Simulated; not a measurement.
Recipe of this trial structure of ZnF2: 3-, 6-connected net, the two elements on its two kinds of vertex (Cmc2_1, No. 36). Its size is a rough estimate.

```cif
data_structure
_symmetry_space_group_name_H-M 'Cmc2_1'
_symmetry_Int_Tables_number 36
_cell_length_a 4.6821
_cell_length_b 4.8293
_cell_length_c 4.4152
_cell_angle_alpha 90.000
_cell_angle_beta 90.000
_cell_angle_gamma 90.000
_cell_volume 99.83
loop_
_atom_site_label
_atom_site_type_symbol
_atom_site_symmetry_multiplicity
_atom_site_Wyckoff_symbol
_atom_site_fract_x
_atom_site_fract_y
_atom_site_fract_z
_atom_site_occupancy
Zn1 Zn 4 a 0.50000 0.15608 0.21436 1
F1 F 8 b 0.25664 0.10065 0.89288 1
```

All numbers below come from an electronic-structure code, DFT PBE, scalar-relativistic, plane waves, PAW. Cutoff 420 eV, Gaussian smearing, Γ-centred meshes. Cell and atoms relax first on a coarse mesh and then on a converged one. In between, the cell is made exact in the group found at 0.06 Å. The steps can't lower the symmetry of their start. No spin polarisation.

A guess keeps its type if space group and coordination stay and the shape of the cell changes little (axis ratios within about 15 %, angles within 6°); the volume may change.

Question: Does this structure survive the relaxation?

Answer: It keeps its type. The symmetry stays Cmc2_1 (No. 36). The volume per atom grows by 42.9 %, from 8.3 to 11.9 Å³. The shortest distance goes from 1.84 Å (Zn–F) to 2.03 Å (Zn–F). Counting neighbours within 15 % of an atom's shortest distance, the start has F 3, Zn 6 and the end F 3, Zn 6.

The last run used a 6×6×6 mesh for its 6-atom cell and Gaussian smearing of 0.02 eV. A later test with randomly moved atoms came back to the same energy, though modes that don't fit the test's cell weren't probed.

Wall-clock times with 6 atoms in the input, where recorded: PBE single point, 4.3 s; PBE cell relaxation (2 runs), 28 s to 2.2 min each. They ran on one thread of Arm Neoverse V2. Launch command: `dft run input.yaml --threads 1 --pin off --max-ram 2560MiB --backend cpu --events-out ev --progress --plain --runs-dir out`. This isn't a like-for-like benchmark. The hosts were shared, so the times are rough. The program was a development build.
